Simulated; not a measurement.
# Polymorphs of Ge4Bi2O

These are results of an electronic-structure code, DFT PBE, scalar-relativistic, plane waves, PAW, not measurements. Settings: cutoff 420 eV, Γ-centred meshes spaced at most about 0.3 Å⁻¹, and about 0.25 Å⁻¹ or finer for metals (2π included), Gaussian smearing. No spin polarisation.

Formation energies are uncorrected and refer to the elements' standard structures at the same level (O₂ as a molecule).

All energies are static (0 K, no zero-point motion). The comparison covers the computed candidates alone. Weakly bound directions are ill-defined at this level, which has no dispersion term (P3m1), and this can change margins and order among such cells. Spin–orbit coupling, which can matter for Bi, is left out.

Invented guesses were relaxed alike, and ends that match in structure were merged. ΔE counts from the first row. Coordination counts Bi or Ge atoms around O (for each partner element, those within 1.25 times its shortest distance or 1.15 times the sum of covalent radii, where it is the nearest in units of that sum or under 1.3; the shortest distance is added where it exceeds 1.18 times the sum of covalent radii). The ends were matched against large subsets of the Crystallography Open Database and the Materials Project, so a missing match doesn't prove that a structure is unreported.

| # | reached from | type and space group | atoms | Å³/atom | coordination | ΔE (meV/atom) | gap on mesh (eV) | in databases |
| --- | --- | --- | --- | --- | --- | --- | --- | --- |
| 1 | a cell proposed by chemical analogy | P3m1 (No. 156) | 7 | 28.5 | O 2 | 0 | 0.00 | no match |
| 2 | ZnIn2Se4 type (I-42m) | I-42m (No. 121) | 7 | 25.1 | O 4 | 217 | 0.00 | no match |
| 3 | Na4I2O type (I4/mmm) | I4/mmm (No. 139) | 7 | 22.8 | O 6 from 2.3 Å | 231 | 0.00 | no match |
| 4 | random cell | C2/m (No. 12) | 7 | 22.2 | O 2 from 2.6 Å | 265 | 0.00 | no match |

The lowest: Space group P3m1 (No. 156), trigonal, a = 4.260 Å, c = 12.694 Å. Around Ge on its first site lie 1 O at 1.80 Å and 3 Ge at 2.56 Å; around Ge on its second site lie 1 O at 1.78 Å and 3 Bi at 2.77 Å; around Ge on its third site lie 1 Ge at 2.49 Å and 3 Bi at 2.79 Å; Bi on its first site is surrounded by 3 Ge at 2.77 Å; O has 2 Ge at 1.78–1.80 Å; 2 more sites not described. Its energy over the elements is −0.18 eV/atom. It lies below the elements, which doesn't yet make it stable against other compounds or structures. An observed structure of this formula, if there is one, may be missing.

Space group P3m1 (No. 156). a = 4.260 Å, b = 4.260 Å, c = 12.694 Å, α = 90.00°, β = 90.00°, γ = 120.00°
```csv
atom,site,symmetry,x,y,z
Ge,1a,3m.,0.0000,0.0000,0.3811
Ge,1a,3m.,0.0000,0.0000,0.6628
Ge,1c,3m.,0.6667,0.3333,0.1290
Ge,1c,3m.,0.6667,0.3333,0.3252
Bi,1c,3m.,0.6667,0.3333,0.7633
Bi,1b,3m.,0.3333,0.6667,0.0259
O,1a,3m.,0.0000,0.0000,0.5227
```

The second: Space group I-42m (No. 121), tetragonal, a = 6.109 Å, c = 9.426 Å. Around Ge lie 1 O at 2.13 Å and 2 Bi at 2.91 Å; Bi is surrounded by 4 Ge at 2.91 Å; around O lie 4 Ge at 2.13 Å. Counting Bi or Ge atoms around O, the first has O 2 and the second has O 4. The first holds Ge–Ge nets (shortest 2.49 Å); in the second the shortest Ge–Ge distance is 3.06 Å. Cells relaxed within their symmetry can be saddle points.

```
Ge Bi O
1.0
    -3.05457    3.05457    4.71319
     3.05457   -3.05457    4.71319
     3.05457    3.05457   -4.71319
Ge Bi O
4 2 1
Cartesian
  1.4741 -1.4741 4.2992
  1.5804 1.5804 0.4140
  -1.4741 1.4741 4.2992
  1.4741 1.4741 5.1272
  0.0000 3.0546 2.3566
  3.0546 0.0000 2.3566
  0.0000 0.0000 4.7132
```

Some structure types and database cells were kept out of the candidates from the start, so a known form may be missing.
